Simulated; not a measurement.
A crystal relaxed with r2SCAN has space group I-4m2 (No. 119) and a = 4.207 Å, c = 17.975 Å.

```tsv
atom	site	x	y	z
Ga	2a	0.0000	0.0000	0.0000
As	4f	0.5000	0.0000	0.4251
Xx	4e	0.0000	0.0000	0.3372
As	2c	0.0000	0.5000	0.2500
```

With r2SCAN the gap is 0.20 eV and direct, at Γ. The HSE06 gap is direct at Γ: 0.51 eV. Meshes: r2SCAN 8×8×8, HSE06 6×6×6.

Problem. Which element is Xx?
A. Tl
B. Al
C. B
D. In

Solution. D. Xx is In: In2GaAs3, ordered on the zincblende lattice (I-4m2) with 6 atoms a cell. Around Ga lie 4 As at 2.50 Å; around As lie 2 Ga at 2.50 Å and 2 In at 2.63 Å; around In lie 4 As at 2.62–2.63 Å; around As lie 4 In at 2.62 Å.

Note: simulated data, non-magnetic, for a generated structure that need not be the stable one.

No spin-orbit coupling is included; it can move band edges with weight on the heavy atoms by tenths of an eV.

Timing: 5 timed runs behind this (inputs of 6 atoms) took 20 s to 13 min of wall time each (median 48 s), on 4 threads of Intel Xeon Platinum 8259CL (Skylake/Cascade Lake). The hosts were shared, and the program was a development build.
